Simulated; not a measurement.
## RhPb, settings compared

Input:

```yaml
crystal:
  lattice:
    - [0.0, 3.95445307, 0.0]
    - [3.95445307, 0.0, 0.0]
    - [1.97722654, 1.97722654, -5.88846057]
  atoms:
    - { symbol: Pb, position: [0.111, 0.111, 0.778] }
    - { symbol: Pb, position: [0.889, 0.889, 0.222] }
    - { symbol: Rh, position: [0.323, 0.323, 0.354] }
    - { symbol: Rh, position: [0.677, 0.677, 0.646] }
  symmetry: { tolerance: 0.0003 }
kpoints:
  mp_grid: { grid: [5, 5, 5], shift: [0, 0, 0] }
magnetization:
  spin_polarized: false
scf:
  occupations: { method: fermi_dirac, width: 0.0295 }
hamiltonian:
  pseudopotentials: { kind: paw }
  xc: r2scan
basis:
  ecutwfc: 500
output:
  forces: true
  stress: true
  eigenvalues: true
relax:
  max_steps: 40
  cell: {}
```

Run with:

```bash
dft run input.yaml --threads 1 --pin off --max-ram 2560MiB --backend cpu --events-out ev --progress --plain --runs-dir out
```

Origin of the cell: a known structure type with other elements, at an estimated volume, so it need not be a known compound.

Output of this run (shortened):

```
SCF iter   1: F=—  HF=-36670.235932 eV  Δρ=1.33e-2  dr2=2.45e-1  dr2_τ=4.13e-2  defer=3
SCF iter   2: F=—  HF=-36670.237019 eV  Δρ=8.29e-3  dr2=4.13e-2  dr2_τ=1.13e-2  defer=26
SCF iter   3: F=—  HF=-36670.235044 eV  Δρ=3.87e-3  dr2=8.56e-3  dr2_τ=2.42e-4  defer=26
SCF iter   4: F=—  HF=-36670.234142 eV  Δρ=1.06e-3  dr2=1.03e-3  dr2_τ=4.84e-5  defer=26
SCF iter   5: F=—  HF=-36670.234337 eV  Δρ=5.43e-4  dr2=4.75e-4  dr2_τ=1.84e-5  defer=26
SCF iter   6: F=—  HF=-36670.234300 eV  Δρ=1.25e-4  dr2=2.02e-5  dr2_τ=2.33e-6  defer=26
SCF iter   7: F=—  HF=-36670.234301 eV  Δρ=5.40e-5  dr2=3.82e-6  dr2_τ=1.15e-7  defer=26
SCF iter   8: F=—  HF=-36670.234301 eV  Δρ=1.54e-5  dr2=2.73e-7  dr2_τ=7.35e-9  defer=26
SCF iter   9: F=-36670.234301 eV  HF=-36670.234301 eV  Δρ=8.55e-6  dr2=8.35e-8  dr2_τ=4.10e-9
relax step   1: F+E_penalty+E_count = -36670.234301 eV  Δ(F+E_penalty+E_count) = +0.000e0 eV  max|allowed force component| = 2.204e0 eV/Å  Δτ_max = 0.0000 Å  P = -0.713 GPa  Ω = 92.082 Å³  (9 […]
relax step   2: F+E_penalty+E_count = -36671.266687 eV  Δ(F+E_penalty+E_count) = -1.032e0 eV  max|allowed force component| = 9.964e-1 eV/Å  Δτ_max = 0.1840 Å  P = +2.543 GPa  Ω = 87.695 Å³  e […]
relax step   3: F+E_penalty+E_count = -36671.331759 eV  Δ(F+E_penalty+E_count) = -6.507e-2 eV  max|allowed force component| = 4.409e-1 eV/Å  Δτ_max = 0.0294 Å  P = +0.360 GPa  Ω = 88.652 Å³ […]
relax step   4: F+E_penalty+E_count = -36671.402699 eV  Δ(F+E_penalty+E_count) = -7.094e-2 eV  max|allowed force component| = 2.479e-1 eV/Å  Δτ_max = 0.0521 Å  P = -0.654 GPa  Ω = 88.974 Å³ […]
relax step   5: F+E_penalty+E_count = -36671.582688 eV  Δ(F+E_penalty+E_count) = -1.800e-1 eV  max|allowed force component| = 2.082e-1 eV/Å  Δτ_max = 0.1568 Å  P = -1.369 GPa  Ω = 88.458 Å³ […]
[… 14 lines left out …]
relax step  20: F+E_penalty+E_count = -36671.902621 eV  Δ(F+E_penalty+E_count) = -4.434e-3 eV  max|allowed force component| = 1.924e-2 eV/Å  Δτ_max = 0.0078 Å  P = +0.196 GPa  Ω = 85.403 Å³ […]
relax step  21: F+E_penalty+E_count = -36671.902199 eV  Δ(F+E_penalty+E_count) = +4.218e-4 eV  max|allowed force component| = 4.385e-2 eV/Å  Δτ_max = 0.0019 Å  P = -0.549 GPa  Ω = 86.051 Å³ […]
relax step  22: F+E_penalty+E_count = -36671.903086 eV  Δ(F+E_penalty+E_count) = -4.658e-4 eV  max|allowed force component| = 4.346e-4 eV/Å  Δτ_max = 0.0008 Å  P = +0.052 GPa  Ω = 85.563 Å³ […]
relax step  23: F+E_penalty+E_count = -36671.903172 eV  Δ(F+E_penalty+E_count) = -8.604e-5 eV  max|allowed force component| = 2.279e-3 eV/Å  Δτ_max = 0.0012 Å  P = +0.006 GPa  Ω = 85.625 Å³ […]
relax step  24: F+E_penalty+E_count = -36671.903241 eV  Δ(F+E_penalty+E_count) = -6.869e-5 eV  max|allowed force component| = 2.336e-3 eV/Å  Δτ_max = 0.0000 Å  P = +0.007 GPa  Ω = 85.625 Å³  stress off target by 1.17e-2 GPa […]
SCF 24 converged in 6 iterations: F = -36671.903241 eV  dr2 = 1.26e-11
basis re-selected at this cell: Δ(F+E_penalty+E_count) = -6.869e-5 eV, ΔP = +0.001 GPa vs the last step (what re-selecting the basis moved, of the pressure what is left beyond the Pulay corre […]
SCF converged after 6 iterations
Free energy (F): -36671.903241 eV
Harris-Foulkes:  -36671.903241 eV  (|F-HF|=2.18e-11)
Internal energy: -36671.890952 eV  (E = F + TS)
E sigma→0 (E₀):  -36671.897097 eV
Entropy (-TS):   -0.012289 eV (-3.072 meV/atom)
Fermi energy:    14.393606 eV
--- Per-component energies (eV) ---
  E_band       = -422.352466
  E_kinetic    = 1733.677540
  E_local      = -7647.949557  (includes V_loc(G=0)·N_el)
  E_nonlocal   = 1420.828506
  E_hartree    = 3089.397424
  E_xc         = -847.500336
  E_vxc        = -915.644980  (∫ρ·V_xc dr)
  E_paw        = -28088.035037  (= ΣΔE_a)
  E_vpaw       = -1255.907842  (= ΣTr[D̂ρ^β])
  E_aug_tail   = 0.001343  (compensation charges beyond the density's cutoff)
  E_vtau       = 63.847829  (kinetic-family band-sum trace: ∫τ·v_τ [+ j·A + Jᵃ·Aᵃ] dr)
  E_ewald      = -6333.501921
  E_core_change = 1.191086  (= ΣΔE_core)
  E_smearing   = -0.012289  (= −TS)
  Σ components = -36671.903241   (vs F -36671.903241, Δ=0.00e0)
--- Forces (eV/Å), atoms counted from 1 ---
  atom   1  Pb     0.000000     0.000000    -0.000658
  atom   2  Pb    -0.000000    -0.000000     0.000658
  atom   3  Rh     0.000000     0.000000    -0.002336
  atom   4  Rh    -0.000000    -0.000000     0.002336
  max |Σ_I F_I| component: 4.34e-19 eV/Å
--- Stress (GPa, compression-positive) ---
        0.005255      -0.000000      -0.000000
       -0.000000       0.005255      -0.000000
       -0.000000      -0.000000       0.011674
  P = ⅓ Tr σ = 0.0074 GPa (0.074 kbar)
--- Relaxed structure (22 steps of the walk, 17 accepted, 2 SCFs on fresh bases) ---
  F+E_penalty+E_count = -36671.903241 eV   max|allowed force component| = 2.336e-3 eV/Å   (the final SCF, on the basis selected at the relaxed cell)
  cell:  # Å, volume = 85.6253 Å³
    - [1.613e-17, 3.342728, 1.419e-9]
    - [3.342728, 1.613e-17, 1.419e-9]
    - [1.671364, 1.671364, -7.663018]
  atoms:
    - { symbol: Pb, position: [0.103641, 0.103641, 0.792719] }
    - { symbol: Pb, position: [0.896359, 0.896359, 0.207281] }
    - { symbol: Rh, position: [0.301415, 0.301415, 0.397171] }
    - { symbol: Rh, position: [0.698585, 0.698585, 0.602829] }
```

The same input was run again with these changes:

1. `accuracy` default → low
2. `scf.n_extra_bands` default → 8
3. `crystal.symmetry` { tolerance: 0.0003 } → { detect: false }
4. `scf.convergence.dr2_threshold` default → -1.0e-06; `scf.max_iter` default → 50

```
 run            end  SCF iterations  volume (Å³/atom)  max force component (eV/Å)  moment (μB)  ΔE(σ→0) (meV/atom)
base      converged             189             21.41                       0.002            –                   0
   1      converged             189             21.41                       0.002            –                0.00
   2      converged             189             21.41                       0.002            –                0.00
   3    cut by time             108                 –                           –            –                   –
   4  input refused               0                 –                           –            –                   –
```

Energies are compared only where functional, datasets, charge and starting cell are the same.

Caveats of the base run: no moments, though an odd count or open d shells may carry them; no spin-orbit coupling, though heavy elements are present; the k mesh is coarse if the cell is a metal; the relaxation held the start's symmetry, so the end may be a saddle point.

The base run took 3.6 min on 1 thread of Arm Neoverse V2, with other jobs on the host, peak memory 0.58 GiB, from the program's own first density.
